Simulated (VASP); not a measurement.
# MoSe2 (P-3m1) in VASP: notebook

Runs on MoSe2. Level: PBE+U. Tasks: single point.

All numbers are computed with VASP 6.6.1; they aren't measurements. Logs are shortened: lines on timing, memory, paths and dates and some standing lists are left out, and cuts for length are marked.

**1. Starting point**

It takes space group P-3m1 (No. 164, trigonal). Conventional cell: a = 3.749 Å, b = 3.749 Å, c = 6.048 Å, α = 90.00°, β = 90.00°, γ = 120.00°. Around Mo (site symmetry -3m) lie 6 Se at 2.65 Å. Se (site symmetry 3m) has 3 Mo at 2.65 Å as nearest neighbours.

Measurements of this composition are mostly on another form, of space group No. 194.

**2. Single point, PBE+U, collinear spin, zero start**

INCAR reads:

```
  PREC = Accurate
  ENCUT = 520
  EDIFF = 1E-6
  ISMEAR = 0
  SIGMA = 0.05
  LREAL = False
  LASPH = True
  NELM = 60
  ALGO = Normal
  ISIF = 2
  LWAVE = False
  LCHARG = False
  ISPIN = 2
  MAGMOM = 0 0 0
  LORBIT = 11
  LMAXMIX = 4
  LDAU = True
  LDAUTYPE = 2
  LDAUL = 2 -1
  LDAUU = 3 0
  LDAUJ = 0 0
  LDAUPRINT = 1
  GGA = PE
```

KPOINTS reads:

```
regular mesh
0
Gamma
  6 6 3
```

POSCAR reads:

```
MoSe2
1.0
    3.7492719900      0.0000000000      0.0000000000
   -1.8746360000      3.2469647900      0.0000000000
    0.0000000000      0.0000000000      6.0483538800
Mo Se
1 2
Direct
    0.0000000000      0.0000000000      0.0000000000
    0.3333333333      0.6666666667      0.2520000000
    0.6666666667      0.3333333333      0.7480000000
```

Potentials or basis: VASP PAW PBE potentials, release 64 (Mo_sv, Se).

Command:

```
> cat potpaw_PBE.64/Mo_sv/POTCAR potpaw_PBE.64/Se/POTCAR > POTCAR
> mpirun -np 1 vasp_std > vasp.out
```

OUTCAR:

```text
PREC = Accurate
   ENCUT = 520
   EDIFF = 1E-6
   ISMEAR = 0
   LREAL = False
   LASPH = True
   NELM = 60
   ISIF = 2
   ISPIN = 2
   LORBIT = 11
   GGA = PE

 ion  position               nearest neighbor table
   1  0.000  0.000  0.000-   3 2.65   2 2.65   3 2.65   2 2.65   2 2.65   3 2.65
   2  0.333  0.667  0.252-   1 2.65   1 2.65   1 2.65
   3  0.667  0.333  0.748-   1 2.65   1 2.65   1 2.65

  LATTYP: Found a hexagonal cell.
 ALAT       =     3.7492719900
 C/A-ratio  =     1.6132075497

  Lattice vectors:

 A1 = (   3.7492719900,   0.0000000000,   0.0000000000)
 A2 = (  -1.8746360000,   3.2469647900,   0.0000000000)
 A3 = (   0.0000000000,   0.0000000000,   6.0483538800)

Analysis of symmetry for initial positions (statically):
=====================================================================
 Subroutine PRICEL returns:
 Original cell was already a primitive cell.

 Routine SETGRP: Setting up the symmetry group for a
 hexagonal supercell.

 Subroutine GETGRP returns: Found 12 space group operations
 (whereof 12 operations were pure point group operations)
 out of a pool of 24 trial point group operations.

The static configuration has the point symmetry D_3d.

Analysis of symmetry for dynamics (positions and initial velocities):
=====================================================================
 Subroutine PRICEL returns:
 Original cell was already a primitive cell.

 Routine SETGRP: Setting up the symmetry group for a
 hexagonal supercell.

 Subroutine GETGRP returns: Found 12 space group operations
 (whereof 12 operations were pure point group operations)
 out of a pool of 24 trial point group operations.

The dynamic configuration has the point symmetry D_3d.

Analysis of structural, dynamic, and magnetic symmetry:
=====================================================================
 Subroutine PRICEL returns:
 Original cell was already a primitive cell.

 Routine SETGRP: Setting up the symmetry group for a
 hexagonal supercell.

 Subroutine GETGRP returns: Found 12 space group operations
 (whereof 12 operations were pure point group operations)
 out of a pool of 24 trial point group operations.

The overall configuration has the point symmetry D_3d.

 Subroutine INISYM returns: Found 12 space group operations
 (whereof 12 operations are pure point group operations),
 and found     1 'primitive' translations

----------------------------------------------------------------------------------------

                                     Primitive cell

  volume of cell :      73.6312

  direct lattice vectors                    reciprocal lattice vectors
     3.749271990  0.000000000  0.000000000     0.266718446  0.153989967  0.000000000
    -1.874636000  3.246964790  0.000000000     0.000000000  0.307979933  0.000000000
     0.000000000  0.000000000  6.048353880     0.000000000  0.000000000  0.165334241

  length of vectors
     3.749271990  3.749271993  6.048353880     0.307979934  0.307979933  0.165334241

  position of ions in fractional coordinates (direct lattice)
     0.000000000  0.000000000  0.000000000
     0.333333333  0.666666667  0.252000000
     0.666666667  0.333333333  0.748000000

  ion indices of the primitive-cell ions
   primitive index   ion index
                 1           1
                 2           2
                 3           3

----------------------------------------------------------------------------------------

 KPOINTS: regular mesh

Automatic generation of k-mesh.
 Grid dimensions read from file:
 generate k-points for:    6    6    3

 Generating k-lattice:

[... 73 lines left out ...]
     AMIX_MAG =   1.60;   BMIX_MAG =  1.00
  volume/ion in A,a.u.               =      24.54       165.63
  Fermi-wavevector in a.u.,A,eV,Ry     =   1.157121  2.186641 18.217229  1.338929
  Thomas-Fermi vector in A             =   2.293735
   LORBIT       =     11    0 simple, 1 ext, 2 COOP (PROOUT), +10 PAW based schemes
 LDA+U is selected, type is set to LDAUTYPE =  2
   angular momentum for each species LDAUL =     2   -1
   U (eV)           for each species LDAUU =   3.0  0.0
   J (eV)           for each species LDAUJ =   0.0  0.0
   GGA     = PE    functional components
   LHFCALC =     F    Hartree Fock is set to
   AEXX    =    0.0000 exact exchange contribution
   IVDW    =     0    specifies the selected vdW correction
   LEPSILON=     F    determine dielectric tensor
   LRPA    =     F    only Hartree local field effects (RPA)
 spin polarized calculation
 Gauss-broadening in eV      SIGMA  =   0.05
  energy-cutoff  :      520.00
  volume of cell :       73.63
 maximum number of plane-waves:      1990
   NGX = 13   NGY = 13   NGZ = 23

 number of electron      25.9999999 magnetization       0.0001510

atom =   1  type =  1  l = 2

 onsite density matrix

spin component  1

  0.3103  0.0000  0.0000  0.0176 -0.0000
  0.0000  0.4223  0.0000 -0.0000  0.0176
  0.0000  0.0000  0.3653  0.0000  0.0000
  0.0176 -0.0000  0.0000  0.4223 -0.0000
 -0.0000  0.0176  0.0000 -0.0000  0.3103

spin component  2

  0.3104  0.0000  0.0000  0.0177 -0.0000
  0.0000  0.4225  0.0000 -0.0000  0.0177
  0.0000  0.0000  0.3652  0.0000  0.0000
  0.0177 -0.0000  0.0000  0.4225 -0.0000
 -0.0000  0.0177  0.0000 -0.0000  0.3104

 occupancies and eigenvectors

  o =  0.3076  v =  0.7621 -0.0965 -0.0000 -0.1169  0.6294  0.0000  0.0000  0.0000  0.0000  0.0000      0.0000  0.0000  0.0000  0.0000  0.0000  0.0000  0.0000  0.0000  0.0000  0.0000
  o =  0.3076  v =  0.6294  0.1169 -0.0000 -0.0965 -0.7621  0.0000  0.0000  0.0000  0.0000  0.0000      0.0000  0.0000  0.0000  0.0000  0.0000  0.0000  0.0000  0.0000  0.0000  0.0000
  o =  0.3077  v =  0.0000  0.0000  0.0000  0.0000  0.0000  0.7620 -0.0971 -0.0000 -0.1176  0.6293      0.0000  0.0000  0.0000  0.0000  0.0000  0.0000  0.0000  0.0000  0.0000  0.0000
  o =  0.3077  v =  0.0000  0.0000  0.0000  0.0000  0.0000  0.6293  0.1176 -0.0000 -0.0971 -0.7620      0.0000  0.0000  0.0000  0.0000  0.0000  0.0000  0.0000  0.0000  0.0000  0.0000
  o =  0.3652  v =  0.0000  0.0000  0.0000  0.0000  0.0000  0.0000 -0.0000  1.0000 -0.0000  0.0000      0.0000  0.0000  0.0000  0.0000  0.0000  0.0000  0.0000  0.0000  0.0000  0.0000
  o =  0.3653  v =  0.0000 -0.0000  1.0000 -0.0000  0.0000  0.0000  0.0000  0.0000  0.0000  0.0000      0.0000  0.0000  0.0000  0.0000  0.0000  0.0000  0.0000  0.0000  0.0000  0.0000
  o =  0.4250  v = -0.1169 -0.6294 -0.0000 -0.7621 -0.0965  0.0000  0.0000  0.0000  0.0000  0.0000      0.0000  0.0000  0.0000  0.0000  0.0000  0.0000  0.0000  0.0000  0.0000  0.0000
  o =  0.4250  v =  0.0965 -0.7621  0.0000  0.6294 -0.1169  0.0000  0.0000  0.0000  0.0000  0.0000      0.0000  0.0000  0.0000  0.0000  0.0000  0.0000  0.0000  0.0000  0.0000  0.0000
  o =  0.4252  v =  0.0000  0.0000  0.0000  0.0000  0.0000 -0.1176 -0.6293 -0.0000 -0.7620 -0.0971      0.0000  0.0000  0.0000  0.0000  0.0000  0.0000  0.0000  0.0000  0.0000  0.0000
  o =  0.4252  v =  0.0000  0.0000  0.0000  0.0000  0.0000  0.0971 -0.7620  0.0000  0.6293 -0.1176      0.0000  0.0000  0.0000  0.0000  0.0000  0.0000  0.0000  0.0000  0.0000  0.0000

 number of electron      25.9999999 magnetization      -0.0002978

 Free energy of the ion-electron system (eV)
  ---------------------------------------------------
  ext. energy  EPLUGINS =         0.00000000
  ---------------------------------------------------
  free energy    TOTEN  =       -15.10828507 eV

  energy without entropy =      -15.10632525  energy(sigma->0) =      -15.10730516

 E-fermi :   4.5129     XC(G=0):  -9.7537

 val. band max:        4.4999435340   @ k =   0.3333   0.3333   0.0000
 cond. band min:       4.5173301049   @ k =   0.3333   0.3333   0.3333
 fundamental gap:      0.0173865709
 Fermi energy:         4.5128586033

 spin component 1

 k-point     1 :       0.0000    0.0000    0.0000
  band No.  band energies     occupation
      1     -57.4998      1.00000
      2     -31.6120      1.00000
      3     -31.6120      1.00000
      4     -31.3078      1.00000
      5      -9.3247      1.00000
      6      -8.0024      1.00000
[... 316 lines left out ...]
      3     -31.6552      1.00000
      4     -31.2940      1.00000
      5      -8.0144      1.00000
      6      -8.0144      1.00000
[... 9 lines left out ...]
     16       7.3213      0.00000
     17       7.3213      0.00000
 Fermi energy:         4.5128586033

 spin component 2

 k-point     1 :       0.0000    0.0000    0.0000
  band No.  band energies     occupation
      1     -57.5002      1.00000
      2     -31.6125      1.00000
      3     -31.6125      1.00000
      4     -31.3080      1.00000
      5      -9.3246      1.00000
      6      -8.0022      1.00000
[... 317 lines left out ...]
      4     -31.2942      1.00000
      5      -8.0143      1.00000
      6      -8.0143      1.00000
[... 9 lines left out ...]
     16       7.3211      0.00000
     17       7.3211      0.00000

------------------------ aborting loop because EDIFF is reached ----------------------------------------

  FORCE on cell =-STRESS in cart. coord.  units (eV):
  Direction    XX          YY          ZZ          XY          YZ          ZX
  --------------------------------------------------------------------------------------
  -------------------------------------------------------------------------------------
  Total       -5.3016579     -5.3016579     -0.5782260      0.0000000      0.0000000      0.0000000
  in kB     -115.3614120   -115.3614121    -12.5819080      0.0000002      0.0000000      0.0000000
  external PRESSURE =     -81.1015774 kB  Pullay stress =       0.0000000 kB

 VOLUME and BASIS-vectors are now :
 -----------------------------------------------------------------------------
  energy-cutoff  :      520.00
  volume of cell :       73.63
      direct lattice vectors                 reciprocal lattice vectors
     3.749271990  0.000000000  0.000000000     0.266718446  0.153989967  0.000000000
    -1.874636000  3.246964790  0.000000000     0.000000000  0.307979933  0.000000000
     0.000000000  0.000000000  6.048353880     0.000000000  0.000000000  0.165334241

 POSITION                                       TOTAL-FORCE (eV/Angst)
 -----------------------------------------------------------------------------------
      0.00000      0.00000      0.00000        -0.000000      0.000000      0.000000
     -0.00000      2.16464      1.52419        -0.000000      0.000000     -0.289542
      1.87464      1.08232      4.52417         0.000000     -0.000000      0.289542
 -----------------------------------------------------------------------------------
    total drift:                                0.000000     -0.000000      0.000000

  FREE ENERGIE OF THE ION-ELECTRON SYSTEM (eV)
  ---------------------------------------------------
  free  energy   TOTEN  =       -15.1082850741 eV

  energy  without entropy=      -15.1063252455  energy(sigma->0) =      -15.10730516

 total charge

# of ion       s       p       d       tot
------------------------------------------
    1        2.267   6.132   3.622  12.022
    2        1.474   2.278   0.044   3.796
    3        1.474   2.278   0.044   3.796
--------------------------------------------------
tot          5.216  10.688   3.710  19.614

 magnetization (x)

# of ion       s       p       d       tot
------------------------------------------
    1       -0.000  -0.000  -0.000  -0.000
    2        0.000   0.000   0.000   0.000
    3        0.000   0.000   0.000   0.000
--------------------------------------------------
tot         -0.000   0.000  -0.000  -0.000
```

Wall time 29 s (1 thread of Intel Xeon 6975P-C (Granite Rapids), shared host); peak memory 0.22 GiB.

What came out:

- Free energy: -15.1083 eV
- Pressure: -8.1 GPa
- Largest force: 0.290 eV/Å
- Band gap on the k mesh: none (metal or under the smearing width)
- Net moment: 0.00 μB per cell
- Valence electrons inside the program's atomic spheres: Mo 12.02; Se 3.80

Forces in eV/Å, atoms in the order of the input:
```
Mo   0.000  0.000  0.000
Se   0.000  0.000 -0.290
Se   0.000  0.000  0.290
```

Levels at points of the mesh, in eV from the Fermi level:
Spin up:
| k point | band 9 | band 10 | band 11 | band 12 | band 13 | band 14 | band 15 | band 16 | band 17 |
| --- | --- | --- | --- | --- | --- | --- | --- | --- | --- |
| (0.00, 0.00, 0.00) | -3.46 | -0.76 | -0.76 | -0.34 | -0.34 | -0.20 | 0.05 | 2.89 | 2.89 |
| (0.50, 0.00, 0.00) | -3.32 | -3.26 | -2.73 | -1.88 | -0.74 | 0.26 | 0.70 | 2.90 | 3.29 |
Spin down:
| k point | band 9 | band 10 | band 11 | band 12 | band 13 | band 14 | band 15 | band 16 | band 17 |
| --- | --- | --- | --- | --- | --- | --- | --- | --- | --- |
| (0.00, 0.00, 0.00) | -3.46 | -0.76 | -0.76 | -0.34 | -0.34 | -0.20 | 0.05 | 2.89 | 2.89 |
| (0.50, 0.00, 0.00) | -3.32 | -3.26 | -2.73 | -1.88 | -0.74 | 0.26 | 0.70 | 2.90 | 3.29 |

Eigenvalues of the final occupation matrices:
```tsv
site	spin	trace	eigenvalues
site 1 d	1	1.83	0.31 0.31 0.37 0.43 0.43
site 1 d	2	1.83	0.31 0.31 0.37 0.43 0.43
```

Caveat: this functional lacks dispersion, which binds the layers, so the pressure and a relaxed spacing across them are unreliable.

**3. Single point, PBE+U, collinear spin, random start**

INCAR reads:

```
SYSTEM = MoSe2
PREC     = Accurate       ! precision mode
ENCUT    = 520            ! plane-wave cutoff, eV
EDIFF    = 1E-7           ! SCF threshold, eV
ISMEAR   = 0              ! smearing method
SIGMA    = 0.05           ! smearing width, eV
LREAL    = .False.        ! projectors in reciprocal space
LASPH    = .True.         ! aspherical terms in the spheres
NELM     = 80             ! most SCF steps
ALGO     = Fast           ! electronic algorithm
ISIF     = 2              ! what is computed and relaxed
LWAVE    = .False.        ! write WAVECAR
LCHARG   = .False.        ! write CHGCAR
ISPIN    = 2              ! spin polarisation
MAGMOM   = 0.19 0 0       ! initial moments
LORBIT   = 11             ! projections on sites
LMAXMIX  = 4              ! l up to which the mixer works
LDAU     = .True.         ! DFT+U
LDAUTYPE = 2            
LDAUL    = 2 -1           ! shell
LDAUU    = 3 0            ! U, eV
LDAUJ    = 0 0          
LDAUPRINT= 1            
GGA      = PE             ! functional
NBANDS   = 24             ! bands
```

KPOINTS reads:

```
Automatic mesh
0
Gamma
  6 6 3
  0 0 0
```

POSCAR is that of step 2.

Potentials or basis: VASP PAW PBE potentials, release 64 (Mo_sv, Se).

Command:

```
> cat potpaw_PBE.64/Mo_sv/POTCAR potpaw_PBE.64/Se/POTCAR > POTCAR
> mpirun -np 1 vasp_std > vasp.out
```

It took 88 s on 1 thread of Intel Xeon 6975P-C (Granite Rapids), shared host; peak memory 0.23 GiB.

Results (log left out):

| Item | Value |
| --- | --- |
| Free energy | -15.3893 eV |
| Pressure | -4.5 GPa |
| Largest force | 0.264 eV/Å |
| Band gap on the k mesh | none (metal or under the smearing width) |
| Net moment | -0.50 μB per cell |
| Site moments | Mo -0.73; Se +0.11 μB |
| Valence electrons inside the program's atomic spheres | Mo 12.08; Se 3.81 |

Forces on the atoms (eV/Å):
```
Mo   0.000  0.000  0.000
Se   0.000  0.000 -0.264
Se   0.000  0.000  0.264
```

Stress tensor (GPa, compression positive):
```
-5.80  0.00  0.00
 0.00 -5.80  0.00
 0.00  0.00 -1.91
```

Levels at points of the mesh, in eV from the Fermi level:
Spin up:
| k point | band 11 | band 12 | band 13 | band 14 | band 15 | band 16 |
| --- | --- | --- | --- | --- | --- | --- |
| (0.00, 0.00, 0.00) | -0.05 | -0.05 | 0.12 | 1.04 | 1.04 | 3.49 |
| (0.50, 0.00, 0.00) | -2.38 | -1.56 | -0.56 | 1.70 | 2.07 | 3.55 |
Spin down:
| k point | band 9 | band 10 | band 11 | band 12 | band 13 | band 14 | band 15 | band 16 | band 17 | band 18 |
| --- | --- | --- | --- | --- | --- | --- | --- | --- | --- | --- |
| (0.00, 0.00, 0.00) | -3.20 | -1.32 | -1.32 | 0.08 | 0.08 | 0.24 | 1.27 | 3.25 | 3.25 | 4.81 |
| (0.50, 0.00, 0.00) | -2.99 | -2.97 | -2.31 | -1.47 | -0.70 | -0.44 | 1.48 | 3.36 | 3.64 | 6.04 |

Eigenvalues of the final occupation matrices:
| site | spin | trace | eigenvalues |
| --- | --- | --- | --- |
| site 1 d | 1 | 1.50 | 0.10 0.10 0.32 0.32 0.66 |
| site 1 d | 2 | 2.22 | 0.11 0.38 0.38 0.68 0.68 |

Caveat: this functional lacks dispersion, which binds the layers, so the pressure and a relaxed spacing across them are unreliable. The state reached can hang on the start; a lower one may exist.

[end of part 1 of 2]
